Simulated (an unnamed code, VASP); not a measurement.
# K (linear K chain) in two plane-wave programs

Aim: how closely do two programs agree when they are given the same cell, functional and k mesh? The structure shown is the end of the unnamed-code relaxation below.

Method: plane waves, with VASP 6.6.1 beside it; PBE and LDA, in the unnamed code.

## Step 1: Set-up

The cell holds 1 atom: 1 K. Cell: a = 12.000 Å, b = 12.000 Å, c = 4.226 Å, α = 90.0°, β = 90.0°, γ = 90.0°. Vacuum lies along a and b. The structure's axis is c.

## Step 2: unnamed code: relaxation, PBE

The unnamed code runs on its default PAW (the set named soft_2) files.

This run makes the geometry at which the two programs are then compared.

Input file input.yaml:

```yaml
crystal:
  lattice:
    - [12.0, 0.0, 0.0]
    - [0.0, 12.0, 0.0]
    - [0.0, 0.0, 3.7758]
  atoms:
    - { symbol: K, position: [0.5, 0.5, 0.0] }
kpoints:
  mp_grid: { grid: [1, 1, 22] }
scf:
  occupations: { method: fermi_dirac, width: 0.05 }
hamiltonian:
  xc: pbe
relax:
  cell: { fix: [a, b, alpha, beta, gamma] }
  max_steps: 60
```

Command:

```bash
$ dft run input.yaml --threads 4 --pin off --max-ram 16384MiB --backend cpu --events-out ev --progress --plain --runs-dir out
```

Numbers of over 12 decimals in the logs are rounded to 6 here.

The log of the run:

```text
Engine: dft, aarch64-unknown-linux-gnu
Pseudopotentials: kind: paw
Pseudopotential: K, paw, valence charge 9, recommended cutoff 420 eV (normal), K.paw
Functional definition: PBE
  parameter kappa = 0.804
  parameter beta = 0.066725
  exchange = pbe_x(kappa = kappa, mu = beta*pi^2/3)
  correlation = pbe_c(beta = beta)
Crystal: 1 atoms, lattice volume = 543.715 Å³
Basis set: ecut = 420 eV, 10621 PW (Γ), exchange–correlation on 162×162×54 points (8 copies of the dense FFT grid, shifted against one another)
Bands: 9, of which v1, the nominal top of the filled ones, is band 5 counted from 1 (4 counted from 0)
Symmetry: 16 space group operations
Space group: P4/mmm (ITA 123), of the structure as read, at distance tolerance 8.2e-5 Å
k-points: 12 of 22
Non-local potential: K, projectors of the file, l = 0: 3, l = 1: 2, l = 2: 2
PAW form: soft (Blöchl's): semilocal exchange-correlation on the pseudo side does not see the compensation charge
PAW one-centre angular grid: K, 110 points (default); XC on 64 Gauss nodes
Initial density: superposition of atomic densities (neutral atoms: chi_scale 0, normalization atom), corrected by the library's trained network
Initial wavefunctions: pseudopotential atomic-orbital guess
Functional: x = pbe(κ = 0.804, μ = 0.219515), c = pbe(β = 0.066725)
SCF iter   1: F=—  HF=-1537.261011 eV  |F-HF|=—  |Δ(HF+E_count)|=         —  Δρ=2.12e-4  dr2=5.42e-4  ethr=1.77e-3  ⟨swp⟩=7.2  Hψ=1006  notcnv=0
preconditioner: auto → Resta (q_TF=auto, 1.377 Å⁻¹)  ε∞=1.4  [insulator: Δε(μ)=0.275 eV  Ē_g=2.522 eV  σ=0.050 eV  W_gap=0.88  n_scr=20 (ndim 8)  ℏωp=1.6 eV  f_vac=0.703  D(μ)=0.41/eV (n_scr^D=0)  ε∞_Penn≈1.4  vacuum switching on, ρ_ref=4.6e-4 e/Å³]
SCF iter   2: F=—  HF=-1537.262514 eV  |F-HF|=—  |Δ(HF+E_count)|=   1.50e-3  Δρ=1.14e-4  dr2=2.80e-4  ethr=6.02e-6  ⟨swp⟩=2.8  Hψ=295  notcnv=0  defer=2
SCF iter   3: F=—  HF=-1537.262826 eV  |F-HF|=—  |Δ(HF+E_count)|=   3.12e-4  Δρ=5.10e-5  dr2=3.91e-5  ethr=3.11e-6  ⟨swp⟩=1.8  Hψ=149  notcnv=0  defer=2
SCF iter   4: F=—  HF=-1537.262963 eV  |F-HF|=—  |Δ(HF+E_count)|=   1.37e-4  Δρ=1.67e-5  dr2=9.94e-6  ethr=4.35e-7  ⟨swp⟩=2.8  Hψ=197  notcnv=0  defer=2
SCF iter   5: F=—  HF=-1537.262961 eV  |F-HF|=—  |Δ(HF+E_count)|=   2.35e-6  Δρ=9.86e-6  dr2=3.68e-6  ethr=1.10e-7  ⟨swp⟩=1.0  Hψ=106  notcnv=0  defer=2
SCF iter   6: F=—  HF=-1537.262960 eV  |F-HF|=—  |Δ(HF+E_count)|=   7.52e-7  Δρ=4.33e-6  dr2=9.19e-7  ethr=4.09e-8  ⟨swp⟩=1.0  Hψ=106  notcnv=0  defer=2
SCF iter   7: F=-1537.262960 eV  HF=-1537.262960 eV  |F-HF|=2.01e-8  |Δ(HF+E_count)|=   2.03e-7  Δρ=1.11e-6  dr2=5.49e-8  ethr=1.11e-9  ⟨swp⟩=3.0  Hψ=365  notcnv=0
SCF 1 converged in 7 iterations: F = -1537.262960 eV  dr2 = 5.49e-8
  greatest PAW one-centre occupation: 0.989 electrons in one spin orbital (limit 2), on the K atom at site 0 (counted from 0), in its partial waves of l = 0
relax step   1: F+E_penalty+E_count = -1537.26295989 eV  Δ(F+E_penalty+E_count) = +0.000e0 eV  max|allowed force component| = 0.000e0 eV/Å  Δτ_max = 0.0000 Å  P = +0.075 GPa  Ω = 543.715 Å³  fix = [a, b, alpha, beta, gamma]  reactions: a -0.010, b -0.010 GPa  (7 SCF iters, dr2 threshold 1.00e-7 eV, accepted)
[...]
relax step   2: F+E_penalty+E_count = -1537.26867715 eV  Δ(F+E_penalty+E_count) = -5.717e-3 eV  max|allowed force component| = 0.000e0 eV/Å  Δτ_max = 0.0000 Å  P = +0.069 GPa  Ω = 547.586 Å³  energy of the carried Pulay correction = -2.544e-6 eV  fix = [a, b, alpha, beta, gamma]  reactions: a -0.010, b -0.010 GPa  (3 SCF iters, dr2 threshold 1.00e-7 eV, accepted)
[...]
relax step   3: F+E_penalty+E_count = -1537.29638034 eV  Δ(F+E_penalty+E_count) = -2.770e-2 eV  max|allowed force component| = 0.000e0 eV/Å  Δτ_max = 0.0000 Å  P = +0.031 GPa  Ω = 574.092 Å³  energy of the carried Pulay correction = -1.975e-5 eV  fix = [a, b, alpha, beta, gamma]  reactions: a -0.010, b -0.010 GPa  (4 SCF iters, dr2 threshold 1.00e-7 eV, accepted)
[...]
relax step   4: F+E_penalty+E_count = -1537.30753063 eV  Δ(F+E_penalty+E_count) = -1.115e-2 eV  max|allowed force component| = 0.000e0 eV/Å  Δτ_max = 0.0000 Å  P = +0.002 GPa  Ω = 600.381 Å³  energy of the carried Pulay correction = -3.648e-5 eV  fix = [a, b, alpha, beta, gamma]  reactions: a -0.010, b -0.010 GPa  (5 SCF iters, dr2 threshold 3.20e-8 eV, accepted)
[...]
relax step   5: F+E_penalty+E_count = -1537.30830419 eV  Δ(F+E_penalty+E_count) = -7.736e-4 eV  max|allowed force component| = 0.000e0 eV/Å  Δτ_max = 0.0000 Å  P = -0.005 GPa  Ω = 608.524 Å³  energy of the carried Pulay correction = -4.160e-5 eV  fix = [a, b, alpha, beta, gamma]  reactions: a -0.010, b -0.010 GPa  (6 SCF iters, accepted)
[...]
relax step   6: F+E_penalty+E_count = -1537.30840324 eV  Δ(F+E_penalty+E_count) = -9.905e-5 eV  max|allowed force component| = 0.000e0 eV/Å  Δτ_max = 0.0000 Å  P = -0.005 GPa  Ω = 608.524 Å³  fix = [a, b, alpha, beta, gamma]  reactions: a -0.010, b -0.010 GPa  stress off target by 5.24e-3 GPa on what of the cell is left free  SCF on the basis re-selected at this cell (its energy is not comparable with the rows above)  (5 SCF iters)
basis re-selected at this cell: Δ(F+E_penalty+E_count) = -9.905e-5 eV, ΔP = +0.000 GPa vs the last step (what re-selecting the basis moved, of the pressure what is left beyond the Pulay correction that the steps carried, after the strain that the cell walked since its last selection, with what the two solves' SCF thresholds leave and, on support functions, any second-order correction that the steps lacked; it is no measure of the basis error at this ecutwfc). The dense FFT grid was sized anew with the basis: this SCF ran on 81×81×30 points, the steps before it on 81×81×27, so part of this shift can come from that change (see relax.cell in the input reference). [rest of the remark cut]
SCF converged after 5 iterations
Free energy (F): -1537.308403 eV
Harris-Foulkes:  -1537.308403 eV  (|F-HF|=6.41e-11)
Internal energy: -1537.302158 eV  (E = F + TS)
E sigma→0 (E₀):  -1537.305281 eV
Entropy (-TS):   -0.006245 eV (-6.245 meV/atom)
Fermi energy:    -1.910710 eV
--- Per-component energies (eV) ---
  E_band       = -179.085060
  E_kinetic    = 251.503162
  E_local      = -1310.063531  (includes V_loc(G=0)·N_el)
  E_nonlocal   = 13.188910
  E_hartree    = 528.696048
  E_xc         = -133.090282
  E_vxc        = -162.148042  (∫ρ·V_xc dr)
  E_paw        = -781.885815  (= ΣΔE_a)
  E_vpaw       = -28.957669  (= ΣTr[D̂ρ^β])
  E_aug_tail   = -0.000003  (compensation charges beyond the density's cutoff)
  E_ewald      = -105.650645
  E_smearing   = -0.006245  (= −TS)
  E_closure    = -0.000000  (closes the sum)
  Σ components = -1537.308403   (vs F -1537.308403, Δ=0.00e0)
--- Forces (eV/Å), atoms counted from 1 ---
  atom   1  K      0.00000000     0.00000000     0.00000000
  max |Σ_I F_I| component: 8.84e-29 eV/Å
--- Stress (GPa, compression-positive) ---
       -0.009859       0.000000       0.000000
        0.000000      -0.009859       0.000000
        0.000000       0.000000       0.005235
  P = ⅓ Tr σ = -0.0048 GPa (-0.048 kbar)
--- Relaxed structure (5 steps of the walk, 5 accepted, 1 SCFs on fresh bases) ---
  F+E_penalty+E_count = -1537.30840324 eV   max|allowed force component| = 0.000e0 eV/Å   (the final SCF, on the basis selected at the relaxed cell)
  cell:  # Å, volume = 608.5244 Å³
    - [12.0, 0.0, 0.0]
    - [0.0, 12.0, 0.0]
    - [0.0, 0.0, 4.225864]
  atoms:
    - { symbol: K, position: [0.5, 0.5, 0.0] }
```

The job ended after 5 s (4 threads of Arm Neoverse V2, shared host; peak memory 0.61 GiB).

In the SCF lines HF is the Harris–Foulkes energy and dr2 the Hartree energy of the density residual, in eV; the loop may stop once dr2 is under the threshold and the program's other checks hold. Hψ counts applications of the Hamiltonian.

## Step 3: VASP: single point, PBE, pair 1

The same cell, functional, mesh and smearing now go to VASP, with its own data sets.

Lines of VASP's logs that name or quote its potential files are left out.

Input file INCAR:

```
SYSTEM = K
PREC = Accurate
ENCUT = 500
EDIFF = 1E-06
NELM = 120
ISMEAR = -1
SIGMA = 0.05
LREAL = .FALSE.
ALGO = Normal
GGA = PE
NBANDS = 10
LORBIT = 11
LWAVE = .FALSE.
LCHARG = .FALSE.
ISIF = 2
LASPH = .TRUE.
GGA_COMPAT = .FALSE.
KPAR = 2
```

Input file POSCAR:

```
K
1.0
   12.0000000000      0.0000000000      0.0000000000
    0.0000000000     12.0000000000      0.0000000000
    0.0000000000      0.0000000000      4.2258635562
K
1
Direct
    0.5000000000      0.5000000000      0.0000000000
```

Input file KPOINTS:

```
Automatic mesh
0
Gamma
1 1 22
0 0 0
```

The projector-augmented-wave data sets are K_sv (PBE family, release 64).

Command:

```bash
$ mpirun -np 2 vasp_std
```

The log of the run:

```text
[banner, memory and clock lines left out]
running    2 mpi-ranks, on    1 nodes
 distrk:  each k-point on    1 cores,    2 groups
 distr:  one band on    1 cores,    1 groups

 POSCAR found type information on POSCAR K
 POSCAR found :  1 types and       1 ions
 LDA part: xc-table for (Slater+PW92), standard interpolation
 POSCAR, INCAR and KPOINTS ok, starting setup
 FFT: planning ... GRIDC
 FFT: planning ... GRID_SOFT
 FFT: planning ... GRID
 WAVECAR not read
 entering main loop
       N       E                     dE             d eps       ncg     rms          rms(c)
DAV:   1     0.353515603673E+02    0.35352E+02   -0.29885E+03   360   0.456E+02
DAV:   2     0.410573846579E+01   -0.31246E+02   -0.30962E+02   296   0.118E+02
DAV:   3    -0.233257805192E+00   -0.43390E+01   -0.43289E+01   398   0.299E+01
DAV:   4    -0.563529845324E+00   -0.33027E+00   -0.32578E+00   368   0.656E+00
DAV:   5    -0.567814805611E+00   -0.42850E-02   -0.42815E-02   374   0.735E-01    0.711E-01
DAV:   6    -0.570633617652E+00   -0.28188E-02   -0.30022E-03   340   0.271E-01    0.466E-01
DAV:   7    -0.572256734408E+00   -0.16231E-02   -0.59338E-03   338   0.435E-01    0.776E-02
DAV:   8    -0.572147433783E+00    0.10930E-03   -0.43928E-04   434   0.929E-02    0.410E-02
DAV:   9    -0.571610739497E+00    0.53669E-03   -0.10407E-03   348   0.109E-01    0.208E-02
DAV:  10    -0.571730335107E+00   -0.11960E-03   -0.88879E-05   284   0.454E-02    0.141E-02
DAV:  11    -0.571885652687E+00   -0.15532E-03   -0.24992E-04   254   0.382E-02    0.836E-03
DAV:  12    -0.571963420809E+00   -0.77768E-04   -0.35190E-05   274   0.178E-02    0.396E-03
DAV:  13    -0.572053209641E+00   -0.89789E-04   -0.42175E-05   262   0.171E-02    0.193E-03
DAV:  14    -0.572064315218E+00   -0.11106E-04   -0.27651E-06   392   0.610E-03    0.178E-03
DAV:  15    -0.572071435453E+00   -0.71202E-05   -0.16352E-06   282   0.445E-03    0.126E-03
DAV:  16    -0.572072436245E+00   -0.10008E-05   -0.24684E-07   318   0.185E-03    0.898E-04
DAV:  17    -0.572073146754E+00   -0.71051E-06   -0.51882E-07   262   0.264E-03
   1 F= -.57207315E+00 E0= -.56895319E+00  d E =-.623991E-02
```

OUTCAR, selected parts (step 3):

```text
ion  position               nearest neighbor table
   1  0.500  0.500  0.000-

  LATTYP: Found a simple tetragonal cell.
 ALAT       =    12.0000000000
 C/A-ratio  =     0.3521552964

 Subroutine GETGRP returns: Found 16 space group operations
 (whereof 16 operations were pure point group operations)

The static configuration has the point symmetry D_4h.

 Found     12 irreducible k-points:

   k-points           NKPTS =     12   k-points in BZ     NKDIM =     12   number of bands    NBANDS=     10

   dimension x,y,z NGX =    90 NGY =   90 NGZ =   32
   dimension x,y,z NGXF=   180 NGYF=  180 NGZF=   64

   ENCUT  =  500.0 eV  36.75 Ry    6.06 a.u.  21.88 21.88  7.70*2*pi/ulx,y,z

   NELECT =       9.0000    total number of electrons

 k-points in reciprocal lattice and weights: Automatic mesh
   0.00000000  0.00000000  0.00000000       0.045
   0.00000000  0.00000000  0.04545455       0.091
   0.00000000  0.00000000  0.09090909       0.091
   0.00000000  0.00000000  0.13636364       0.091
   0.00000000  0.00000000  0.18181818       0.091
   0.00000000  0.00000000  0.22727273       0.091
   0.00000000  0.00000000  0.27272727       0.091
   0.00000000  0.00000000  0.31818182       0.091
   0.00000000  0.00000000  0.36363636       0.091
   0.00000000  0.00000000  0.40909091       0.091
   0.00000000  0.00000000  0.45454545       0.091
   0.00000000  0.00000000  0.50000000       0.045

 average (electrostatic) potential at core
       1 -42.0226

 E-fermi :  -2.1384

 k-point     1 :       0.0000    0.0000    0.0000
  band No.  band energies     occupation
      1     -34.7181      2.00000
      2     -18.2074      2.00000
      3     -18.2074      2.00000
      4     -18.1228      2.00000
      5      -2.7642      1.99999
      6      -0.8736      0.00000
      7      -0.8736      0.00000
      8      -0.2614      0.00000
      9      -0.0015      0.00000
     10       0.3757      0.00000

 k-point     2 :       0.0000    0.0000    0.0455
  band No.  band energies     occupation
      1     -34.7179      2.00000
      2     -18.2072      2.00000
      3     -18.2072      2.00000
      4     -18.1249      2.00000
      5      -2.7429      1.99999
      6      -0.8601      0.00000
      7      -0.8601      0.00000
      8      -0.2425      0.00000
      9       0.0154      0.00000
     10       0.3918      0.00000

 k-point     3 :       0.0000    0.0000    0.0909
  band No.  band energies     occupation
      1     -34.7176      2.00000
      2     -18.2066      2.00000
      3     -18.2066      2.00000
      4     -18.1308      2.00000
      5      -2.6794      1.99996
      6      -0.8197      0.00000
      7      -0.8197      0.00000
      8      -0.1859      0.00000
      9       0.0659      0.00000
     10       0.4400      0.00000

  Total       -0.0430402     -0.0430402      0.0140113      0.0000000      0.0000000      0.0000000
  in kB       -0.1133201     -0.1133201      0.0368902      0.0000000      0.0000000      0.0000000
  external PRESSURE =      -0.0632500 kB  Pullay stress =       0.0000000 kB

  energy-cutoff  :      500.00
  volume of cell :      608.52
      direct lattice vectors                 reciprocal lattice vectors
    12.000000000  0.000000000  0.000000000     0.083333333  0.000000000  0.000000000
     0.000000000 12.000000000  0.000000000     0.000000000  0.083333333  0.000000000
     0.000000000  0.000000000  4.225863556     0.000000000  0.000000000  0.236638024

 POSITION                                       TOTAL-FORCE (eV/Angst)
 -----------------------------------------------------------------------------------
      6.00000      6.00000      0.00000         0.000000      0.000000      0.000000
 -----------------------------------------------------------------------------------
    total drift:                                0.000000     -0.000000     -0.000000

  FREE ENERGIE OF THE ION-ELECTRON SYSTEM (eV)
  ---------------------------------------------------
  free  energy   TOTEN  =        -0.5720731468 eV

  energy  without entropy=       -0.5658332413  energy(sigma->0) =       -0.56895319

 total charge
# of ion       s       p       d       tot
------------------------------------------
    1        1.991   5.537   0.003   7.530

[... 3 further parts left out ...]
```

## Step 4: Differences

Known differences besides the potentials themselves: the cutoff is 420 eV in the unnamed code and 500 eV in VASP; the unnamed code's pressure holds a Pulay correction, VASP's none. Total energies have different zeros and are not compared.

The two programs side by side:

```tsv
quantity	unnamed code	VASP	difference
pressure (GPa)	0.00	-0.01	0.00
```

## Step 5: unnamed code: relaxation, LDA

This run makes the geometry at which the two programs are then compared. The cell compared in this pair holds 580.16 Å³, against 608.52 Å³ for the pair before.

The structure compared here is the end of the unnamed-code relaxation.

input.yaml, the sections that differ from step 2:

```yaml
crystal:
  lattice:
    - [12.0, 0.0, 0.0]
    - [0.0, 12.0, 0.0]
    - [0.0, 0.0, 3.7758]
  atoms:
    - { symbol: K, position: [0.5, 0.5, 0.0], spin: 0.5 }
magnetization:
  spin_polarized: true
hamiltonian:
  xc: lda
# kpoints, scf, relax: as in step 2
```

Command:

```bash
$ dft run input.yaml --threads 4 --pin off --max-ram 16384MiB --backend cpu --events-out ev --progress --plain --runs-dir out
```

The log of the run:

```text
[...]
Crystal: 1 atoms, lattice volume = 543.715 Å³
Basis set: ecut = 420 eV, 10621 PW (Γ)
Bands: 9, of which v1, the nominal top of the filled ones, is band 5 counted from 1 (4 counted from 0)
Symmetry: 16 space group operations
[...]
k-points: 12 of 22
[...]
Starting moments: Σ|m| = 0.5 μB on 1 of 1 site
[...]
-0.009104       0.000000       0.000000
        0.000000      -0.009104       0.000000
        0.000000       0.000000       0.006071
  P = ⅓ Tr σ = -0.0040 GPa (-0.040 kbar)
--- Relaxed structure (4 steps of the walk, 4 accepted, 1 SCFs on fresh bases) ---
[...]
cell:  # Å, volume = 580.1551 Å³
    - [12.0, 0.0, 0.0]
    - [0.0, 12.0, 0.0]
    - [0.0, 0.0, 4.028855]
  atoms:
    - { symbol: K, position: [0.5, 0.5, 0.0] }
[key lines of the parts left out:]
SCF converged after 5 iterations
Magnetization: -0.0000 μB (4.5000 up, 4.5000 down)
Free energy (F): -1495.701520 eV
Fermi energy:    -2.010249 eV
```

It took 7.6 s on 4 threads of Arm Neoverse V2, shared host; peak memory 0.6 GiB.

[end of part 1 of 2]

[Lines on the potential files, build, host, timing and source positions are cut from VASP's logs without a mark.]

[Logs are printed without paths, hosts, clocks, repeated set-up lines and the standing remarks that a program may print on its own settings, such as how far it seeks lower states.]

[Hosts, paths, dates, database ids (printed as entryN), source tags and the programs' standing remarks are cut or masked in the printed files.]

[VASP runs that did not converge can be left out without a line of their own.]
